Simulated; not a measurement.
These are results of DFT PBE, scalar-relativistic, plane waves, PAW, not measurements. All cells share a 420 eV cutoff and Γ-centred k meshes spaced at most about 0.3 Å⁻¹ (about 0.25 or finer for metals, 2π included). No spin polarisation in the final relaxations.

Temperature and zero-point effects are left out. All come from trial cells, and lower structures may exist.

**Question.** These unrelaxed guesses for Sn₂PbO₂ are each relaxed within their symmetry. Order them by the energy at which they end, lowest first.
A.

```
Sn Pb O
1.0
     1.97398   -7.26484    0.00000
     1.97398    7.26484    0.00000
     0.00000    0.00000    3.78914
Sn Pb O
2 1 2
Direct
  0.20006 0.79994 0.00000
  0.79994 0.20006 0.00000
  0.00000 0.00000 0.00000
  0.36245 0.63755 0.50000
  0.63755 0.36245 0.50000
```

B.

```
Sn Pb O
1.0
     4.22849    0.00000    0.00000
    -2.11424    3.66198    0.00000
     0.00000    0.00000    7.52218
Sn Pb O
2 1 2
Direct
  0.00000 0.00000 0.58607
  0.66667 0.33333 0.41746
  0.00000 0.00000 0.01853
  0.00000 0.00000 0.26458
  0.66667 0.33333 0.65097
```

C.

```
Sn Pb O
1.0
     5.00404    0.00000    0.00000
    -2.50202    4.33362    0.00000
     0.00000    0.00000    5.10238
Sn Pb O
2 1 2
Direct
  0.33333 0.66667 0.50000
  0.66667 0.33333 0.50000
  0.00000 0.00000 0.00000
  0.33333 0.66667 0.00000
  0.66667 0.33333 0.00000
```

D.

```
Sn Pb O
1.0
     3.95654    0.00000    0.00000
    -1.97827    3.42647    0.00000
     0.00000    0.00000    6.86892
Sn Pb O
2 1 2
Direct
  0.66667 0.33333 0.71733
  0.33333 0.66667 0.28267
  0.00000 0.00000 0.00000
  0.66667 0.33333 0.37090
  0.33333 0.66667 0.62910
```

**Answer.** B (ends in P3m1, 0 meV/atom), D (ends in P-3m1, 33 meV/atom), C (ends in P6/mmm, 257 meV/atom), A (ends in Cmmm, 274 meV/atom).

Weakly bound directions are ill-defined at this level, which has no dispersion term (P3m1, P-3m1), and this can change margins and order among such cells. Spin–orbit coupling, which can matter for Pb, is left out. Cells relaxed within their symmetry can be saddle points. Some candidate types were left out of the draw beforehand, so a known form may be missing.

Run times: 4 of the runs behind this (PBE cell relaxation; inputs of 5 atoms) took 1.7 to 7.2 min of wall time each, on one thread of Intel Xeon Platinum 8259CL (Skylake/Cascade Lake). Launch command: `dft run input.yaml --threads 1 --pin off --max-ram 2560MiB --backend cpu --events-out ev --progress --plain --runs-dir out`. The hosts were shared, and the program was a development build.
